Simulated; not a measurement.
# One input, then a changed one: ZrCu

First run: DFT, PBEsol, all-electron PAW with datasets made for the crystal, scalar-relativistic.

Command: `dft run input.yaml --threads 1 --pin off --max-ram 3072MiB --backend cpu --events-out ev --progress --plain --runs-dir out` It took 62 s on 1 thread of Intel(R) Xeon(R) Platinum 8488C (Sapphire Rapids) (shared host), peak memory 1.4 GiB.

```yaml
crystal:
  lattice:
    - [3.1927361048, 0.0, -0.0371267844]
    - [0.0, 4.0811383919, 0.0]
    - [-1.5479984414, 0.0, 5.2085553204]
  atoms:
    - { symbol: Zr, position: [0.3480500055, 0.75, 0.1969490529] }
    - { symbol: Zr, position: [0.6519499945, 0.25, 0.8030509471] }
    - { symbol: Cu, position: [0.0703013168, 0.75, 0.6401177477] }
    - { symbol: Cu, position: [0.9296986832, 0.25, 0.3598822523] }
kpoints:
  mp_grid: { grid: [12, 9, 7] }
scf:
  occupations: { method: fermi_dirac, width: 0.05 }
hamiltonian:
  xc: pbesol
  pseudopotentials: { kind: all_electron, datasets: crystal }
output:
  forces: true
  stress: true
  eigenvalues: true
  efg: { contact_densities: true }
```

The cell comes from a relaxation on PAW files under the same functional, begun from a database entry that needn't be the ground state.

It converges in 11 SCF iterations at a pressure of 0.03 GPa.

The input is then changed:

```diff
   occupations: { method: fermi_dirac, width: 0.05 }
+  algorithm: density_mixing
 hamiltonian:
```

Q: What does the second run give?

A: It converges in 11 SCF iterations at a pressure of 0.03 GPa, free energy 0.0 meV/atom against the first run's.
